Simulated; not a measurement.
The calculation used DFT PBE, scalar-relativistic, plane waves, PAW. All cells share a 420 eV cutoff and Γ-centred k meshes spaced at most about 0.3 Å⁻¹ (about 0.25 or finer for metals, 2π included). No spin polarisation.

Each guess is relaxed in cell and atoms at zero pressure, on a coarse mesh first where it starts far from rest and then on a converged one. The steps can't lower the symmetry of the start, but it can rise. Energies are static (0 K, no zero-point motion).

Two unrelaxed guesses for LiReH6:

Guess 1.

```
Li Re H
1.0
     4.15613    0.00000    0.00000
     0.00000    4.15613    0.00000
     0.00000    0.00000    4.15613
Li Re H
1 1 6
Direct
  0.50000 0.50000 0.50000
  0.00000 0.00000 0.00000
  0.00000 0.50000 0.74568
  0.50000 0.25432 0.00000
  0.74568 0.00000 0.50000
  0.00000 0.50000 0.25432
  0.50000 0.74568 0.00000
  0.25432 0.00000 0.50000
```

Guess 2.

```
Li Re H
1.0
     3.31200    0.00000    0.00000
     0.00000    3.31200    0.00000
     0.00000    0.00000    6.54588
Li Re H
1 1 6
Direct
  0.00000 0.00000 0.50000
  0.00000 0.00000 0.00000
  0.50000 0.50000 0.00000
  0.50000 0.50000 0.50000
  0.50000 0.00000 0.24810
  0.50000 0.00000 0.75190
  0.00000 0.50000 0.24810
  0.00000 0.50000 0.75190
```

**Question.** Which guess leads to the lower structure, and by how much?

**Answer.** Guess 2 ends lower, by 167 meV/atom. Guess 1: Pm-3 at 9.0 Å³/atom → Pm-3 at 5.5 Å³/atom; Guess 2: P4/mmm at 9.0 Å³/atom → P4/mmm at 7.5 Å³/atom. Counting H atoms around Li and Re (those within 1.25 times the shortest such distance or 1.15 times the sum of covalent radii), the end of guess 1 has Li 12, Re 12 and the end of guess 2 has Li 4, Re 12. End of guess 1. Conventional cell: a = 3.532 Å. Li has 12 H at 2.03 Å and 8 Re at 3.06 Å; Re has 12 H at 1.93 Å and 8 Li at 3.06 Å; H has 1 H at 1.55 Å, 2 Re at 1.93 Å, 1 H at 1.99 Å and 2 Li at 2.03 Å. End of guess 2. Conventional cell: a = 2.853 Å, c = 7.336 Å. Li has 4 H at 2.02 Å; Re has 8 H at 1.85 Å and 4 H at 2.02 Å; H on a site of symmetry 4/mmm is surrounded by 8 H at 1.85 Å and 4 Re at 2.02 Å; 2 more sites not described.

Ends held by symmetry can be saddle points. Even the lowest of the cells shown lies +0.16 eV/atom against the elements. Spin–orbit coupling, which can matter for Re, is left out. With hydrogen, zero-point motion can shift such differences by 10 meV/atom or more. Some structure types and database cells were kept out of the candidates from the start, so a known form may be missing.
